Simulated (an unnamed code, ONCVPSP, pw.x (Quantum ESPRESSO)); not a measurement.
## Equation-of-state test of one ONCV potential (Ga)

| Property | Result |
| --- | --- |
| Element | Ga (Z = 31) |
| Generator | ONCVPSP 4.0.1.1 (patched build) |
| Type | optimised norm-conserving Vanderbilt (ONCV) |
| Functional | PBEsol |
| Relativity | scalar-relativistic |
| Frozen core | [Ar] 3d10 |
| Valence charge | 3 |
| Reference configuration | 4s2 4p1 |
| Partial waves | 4s: rc 2.05 bohr, ncon 4, nbas 7, qcut 2.8 1/bohr, 2 projectors, debl 0.45 Ha; 4p: rc 2.60 bohr, ncon 4, nbas 7, qcut 2.7 1/bohr, 1 projector; d scattering state at 0.24 Ha: rc 2.45 bohr, ncon 4, nbas 7, qcut 3.4 1/bohr, 2 projectors, debl 2.8 Ha |
| Local potential | polynomial inside 1.55 bohr (lpopt 5, dvloc0 1 Ha) |
| Core correction | Teter function, fcfact 4.25, rcfact 1.15 |

Atomic tests: cutoffs needed: 21 Ha and 28 Ha (the cutoffs (Ha) at which the residual kinetic energy of the hardest occupied pseudo-wave falls to 1 and 0.1 mHa per electron); ghost test: no bound ghost flagged; GHOST(+) flagged for s at 127.3 eV; largest excitation error: -83 meV (all-electron minus pseudo) for 4s1 4p0, out of 4 test configurations.

Crystal test: diamond Ga in pw.x 7.5, no spin, 8³ k-points, Fermi–Dirac smearing 0.01 Ry, cutoffs 65/260 Ry. The reference is all-electron LAPW (unnamed code) with the same functional, mesh and smearing; V0 and B0 come from Birch–Murnaghan fits to the pressures at five volumes. Errors are pseudo minus all-electron; Δ is the rms difference of the E(V) curves that follow from these fits, minima aligned, over ±6 % about the mean V0. Mesh and smearing are coarse, so the numbers serve the comparison and aren't converged zero-temperature values; the lattice is a test structure that the element need not adopt.

```tsv
V (Å³/atom)	P all-electron (GPa)	P pseudo (GPa)
22.715	2.51	1.79
23.312	1.16	0.52
23.910	-0.01	-0.59
24.508	-1.03	-1.55
25.105	-1.91	-2.39
```

All-electron: a0 = 5.761 Å (V0 = 23.90 Å³/atom), B0 = 43.7 GPa.

Pseudopotential: mean pressure error (GPa): -0.59; a0 (Å): 5.735; a0 error (%): -0.45; B0 error (%): +0.5; Δ (meV/atom): 3.1. The largest radius (2.60 bohr) exceeds half the bond length (2.36 bohr), so the spheres overlap, which is one possible source of error among others.

Question: At the middle volume, how do free energy and pressure move when the wave cutoff is lowered (ecutrho kept at four times it)?

Answer:

```json
{"cutoff (Ry)": "29", "shift of F (meV/atom)": "+78.6", "shift of P (GPa)": "+0.08"}
{"cutoff (Ry)": "39", "shift of F (meV/atom)": "+63.5", "shift of P (GPa)": "-0.51"}
{"cutoff (Ry)": "52", "shift of F (meV/atom)": "+12.3", "shift of P (GPa)": "-0.49"}
```

The run at the middle volume (29 k-points, 6 iterations) took about 16 s on one core of a shared host (Neoverse-N1, 64 threads, 124 GiB, load 58).
